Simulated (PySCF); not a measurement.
The system is C2FH3, in a box.

```
CELL_PARAMETERS angstrom
12.00000 0.00000 0.00000
0.00000 12.00000 0.00000
0.00000 0.00000 11.00000
ATOMIC_POSITIONS crystal
C 0.45630 0.51675 0.45964
C 0.54009 0.50629 0.54022
F 0.57955 0.41037 0.57542
H 0.41304 0.44168 0.42724
H 0.42704 0.59522 0.44037
H 0.59016 0.57875 0.57114
```

The cell isn't the ideal one: atoms moved at random, drawn with an rms of 0.05 Å.

Program: PySCF 2.14.0. Alike in all runs: task atomic charges; potentials or basis 6-31g* (all-electron); no spin polarisation; cell atoms moved at random, drawn with an rms of 0.05 Å; k mesh 1 × 1 × 1; smearing fixed.

**Question.** Order these runs on this cell by their band gap on the k mesh, lowest first.
A. level HSE03+D3; exxdiv ewald
B. level rSCAN+D3(BJ)
C. level BHandHLYP+D3(BJ); exxdiv ewald
D. level RPBE+D3

**Answer.** D (5.61 eV), B (6.01 eV), A (7.17 eV), C (10.30 eV).

Caveats: this is a molecule in a periodic box at the Γ point, so its band gap is the HOMO-LUMO gap; the basis of atomic orbitals isn't converged, which shifts pressures, moduli and gaps; this program's HSE differs a little from the usual definition (some runs); these D3(BJ) parameters were fitted with the three-body term, which the run leaves out (some runs).

Runs at the PBE level aren't shown here.

Cost: 4 timed runs behind this (inputs of 6 atoms) took 6.5 to 8 s of wall time each, on 2 threads of Intel Xeon at 2.7 GHz. The hosts were shared with other jobs.
